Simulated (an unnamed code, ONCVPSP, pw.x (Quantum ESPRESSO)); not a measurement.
**H (Z = 1): does the ONCV potential hold in the solid?**

| Item | Value |
| --- | --- |
| Element | hydrogen (H) |
| Generator | ONCVPSP 4.0.1.1 (patched build) |
| Type | optimised norm-conserving Vanderbilt (ONCV) |
| Functional | PBE |
| Relativity | scalar-relativistic |
| Frozen core | none |
| Valence charge | 1 |
| Reference configuration | 1s1 |
| Partial waves | 1s: rc 1.35 bohr, ncon 4, nbas 7, qcut 5.1 1/bohr, 2 projectors, debl 3.1 Ha; p scattering state at 0.05 Ha: rc 1.40 bohr, ncon 3, nbas 6, qcut 4.9 1/bohr, 2 projectors, debl 1.9 Ha |
| Local potential | polynomial inside 1.05 bohr (lpopt 5, dvloc0 -1 Ha) |
| Core correction | none |

Crystal test: bcc H in pw.x 7.5, no spin, 18³ k-points, Fermi–Dirac smearing 0.01 Ry, cutoffs 90/360 Ry. The lattice is a test structure that the element need not adopt, and mesh and smearing are coarse.

pw.x input:

```
&control
  calculation='scf', prefix='x', pseudo_dir='./', outdir='./tmp', tstress=.true., disk_io='none'
/
&system
  ibrav=0, nat=1, ntyp=1, ecutwfc=90, ecutrho=360, nbnd=7,
  occupations='smearing', smearing='fd', degauss=0.01
/
&electrons
  conv_thr=1e-09, mixing_beta=0.4, electron_maxstep=70
/
ATOMIC_SPECIES
H 1.0 H.UPF
CELL_PARAMETERS angstrom
  -0.91187954 0.91187954 0.91187954
  0.91187954 -0.91187954 0.91187954
  0.91187954 0.91187954 -0.91187954
ATOMIC_POSITIONS crystal
H 0.0000 0.0000 0.0000
K_POINTS automatic
18 18 18 0 0 0
```

```bash
pw.x < H.scf.in > H.scf.out
```

Question: How does the run end?

Answer: It converges; the pressure is -3.12 GPa against -2.27 GPa from all-electron LAPW.  The log shows:

```
Message from routine setup:
     using ibrav=0 with symmetry is DISCOURAGED, use correct ibrav instead
     lattice parameter (alat)  =       2.9847  a.u.
     unit-cell volume          =      20.4677 (a.u.)^3
     number of electrons       =         1.00
     number of Kohn-Sham states=            7
     kinetic-energy cutoff     =      90.0000  Ry
     charge density cutoff     =     360.0000  Ry
     scf convergence threshold =      1.0E-09
     Exchange-correlation= PBE
     number of k points=   195  Fermi-Dirac smearing, width (Ry)=  0.0100
     iteration #  1     ecut=    90.00 Ry     beta= 0.40
     total energy              =      -1.07321785 Ry
     estimated scf accuracy    <       0.00000321 Ry
     iteration #  2     ecut=    90.00 Ry     beta= 0.40
     total energy              =      -1.07322068 Ry
     estimated scf accuracy    <       0.00000122 Ry
     iteration #  3     ecut=    90.00 Ry     beta= 0.40
     the Fermi energy is     3.5849 ev
!    total energy              =      -1.07322076 Ry
     estimated scf accuracy    <          1.0E-10 Ry
     smearing contrib. (-TS)   =      -0.00045236 Ry
     The total energy is F=E-TS. E is the sum of the following terms:
     one-electron contribution =       0.62655901 Ry
     hartree contribution      =       0.01666477 Ry
     xc contribution           =      -0.66004164 Ry
     ewald contribution        =      -1.05595055 Ry
     convergence has been achieved in   3 iterations
          total   stress  (Ry/bohr**3)                   (kbar)     P=      -31.17
     Message from routine punch:
     Nothing written, as per user request (disk_io='none')
```

Timing: one of the runs behind this, made with ONCVPSP, took 1.6 s on one thread of Intel Xeon Platinum 8259CL. The command was `oncvpsp.x < H.dat > H.out`. The host was shared with other jobs.
